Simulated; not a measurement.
Lattice vibrations of Cu3Ni at Γ

All numbers below come from an electronic-structure code, DFT PBE, scalar-relativistic, plane waves, PAW. Cutoff 420 eV, 20×14×10 k-points (Γ-centred), Fermi-Dirac smearing of 0.15 eV. No spin polarisation. Phonons by linear response, acoustic sum rule imposed.

Relaxed structure:
```xyz
4
Lattice="2.5462 0.0000 0.0000 0.0000 3.5832 0.0000 0.0000 0.0000 5.1067" Properties=species:S:1:pos:R:3 pbc="T T T"
Cu    1.2731    1.7916    1.2579
Cu    0.0000    0.0000    2.5533
Cu    1.2731    1.7916    3.8488
Ni    0.0000    0.0000    0.0000
```

The structure comes from a generated guess, relaxed at this level; another structure or a mixture of phases may lie lower. In a metal, frequencies depend on the k mesh and the smearing, soft modes most.

Optical modes at Γ:
```csv
frequency (cm⁻¹),degeneracy
125,1
126,1
178,1
181,1
183,1
184,1
224,1
225,1
255,1
```

All 9 optical modes at Γ are real: no displacement of atoms at fixed cell lowers the energy to second order. Strains and modes at other wave vectors aren't tested by this run.

The PBE phonon run behind this took 17 min of wall time on one thread of AMD EPYC 9R45 (Zen 5), with a peak memory of 1.5 GiB. Launch command: `dft run input.yaml --threads 1 --pin off --max-ram 2560MiB --backend cpu --events-out ev --progress --plain --runs-dir out`. The host was shared, so the time is rough. The program was a development build.
